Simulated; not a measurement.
MoSe$_{2}$: one input, then a changed one

The cell was built from the fluorite type and relaxed in the same program, and has space group Fm-3m; it needn't be a known or the stable phase.

First run: DFT, PBE, all-electron PAW with datasets made for the crystal, scalar-relativistic.

Command: `dft run input.yaml --threads 1 --pin off --max-ram 3072MiB --backend cpu --events-out ev --progress --plain --runs-dir out` The run took 27 s on 1 thread of Arm Neoverse V1, on a shared host.

```yaml
crystal:
  lattice:
    - [0.0, 3.0989254313, 3.0989254313]
    - [3.0989254313, 0.0, 3.0989254313]
    - [3.0989254313, 3.0989254313, 0.0]
  atoms:
    - { symbol: Mo, position: [0.0, 0.0, 0.0] }
    - { symbol: Se, position: [0.25, 0.25, 0.25] }
    - { symbol: Se, position: [0.75, 0.75, 0.75] }
kpoints:
  mp_grid: { grid: [10, 10, 10] }
  band_path:
    path:
      - [0.0, 0.0, 0.0]
      - [0.5, 0.0, 0.5]
      - [0.625, 0.25, 0.625]
      - [0.375, 0.375, 0.75]
      - [0.0, 0.0, 0.0]
      - [0.5, 0.5, 0.5]
      - [0.5, 0.25, 0.75]
      - [0.5, 0.0, 0.5]
    npoints: 8
scf:
  occupations: { method: fermi_dirac, width: 0.05 }
hamiltonian:
  xc: pbe
  pseudopotentials: { kind: all_electron, datasets: crystal }
output:
  forces: true
  stress: true
  eigenvalues: true
  efg: { contact_densities: true }
```

Result: converged; pressure 0.00 GPa; no gap on the k mesh; 11 SCF iterations.

A second input differs as follows:

```diff
@@ -23,4 +23,5 @@
 scf:
   occupations: { method: fermi_dirac, width: 0.05 }
+  max_iter: many
 hamiltonian:
   xc: pbe
```

Task: What is wrong with it, and what does the program do?

Result: The fault is a value of the wrong type. The run refused before any iteration. The log ends:
```
Error: YAML parse error: error: line 25 column 13: invalid u64
  --> <input>:25:13
   |
23 | scf:
24 |   occupations: { method: fermi_dirac, width: 0.05 }
25 |   max_iter: many
   |             ^ invalid u64
26 | hamiltonian:
27 |   xc: pbe
   |
```
